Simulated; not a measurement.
SrC2: from a trial structure to a relaxed crystal

Method: DFT PBE, scalar-relativistic, plane waves, PAW. Cutoff 420 eV, Γ-centred k mesh, Gaussian smearing, no spin polarisation in the final step.

SrC2 was placed on the sites of a reported Hg2Rh cell (P4/mmm, No. 123), with Sr in place of Rh, C in place of Hg, at a guessed volume.

```
CELL_PARAMETERS angstrom
4.24084 0.00000 0.00000
0.00000 4.24084 0.00000
0.00000 0.00000 2.79368
ATOMIC_POSITIONS crystal
Sr 0.00000 0.00000 0.00000
C 0.00000 0.50000 0.50000
C 0.50000 0.00000 0.50000
```

Cell and atoms relax at zero pressure; the relaxation can't lower the symmetry of the start. After a coarse first stage the cell is made exact in the group found at 0.06 Å.

Energies over the elements count from the elements' standard structures at the same level, with no empirical corrections.

Q: What does it relax into?

A: It keeps P4/mmm (No. 123), but not the shape of the type it started on. Conventional cell: a = 2.796 Å, c = 4.672 Å. Sr is coordinated by 8 C at 2.72 Å and 4 Sr at 2.80 Å; C is coordinated by 4 C at 1.98 Å.

```cif
data_structure
_symmetry_space_group_name_H-M 'P4/mmm'
_symmetry_Int_Tables_number 123
_cell_length_a 2.7958
_cell_length_b 2.7958
_cell_length_c 4.6720
_cell_angle_alpha 90.000
_cell_angle_beta 90.000
_cell_angle_gamma 90.000
_cell_volume 36.52
loop_
_atom_site_label
_atom_site_type_symbol
_atom_site_symmetry_multiplicity
_atom_site_Wyckoff_symbol
_atom_site_fract_x
_atom_site_fract_y
_atom_site_fract_z
_atom_site_occupancy
Sr1 Sr 1 a 0.00000 0.00000 0.00000 1
C1 C 2 e 0.00000 0.50000 0.50000 1
```

Q: What are its volume, energy, density and gap?

A: The volume per atom is 12.17 Å³. The density is 5.08 g/cm³. The energy over the elements is 2.26 eV/atom. The gap on the 16×16×10 mesh is 0 eV (a metal).

The final run used a 16×16×10 mesh on its 3-atom cell and 0.10 eV smearing. The k mesh leaves about 4 meV/atom of noise in metals. A structure relaxed within its symmetry needn't be a true minimum.

Cost: 4 runs of about 2.2 core-minutes in all, on Arm Neoverse V1 (shared hosts).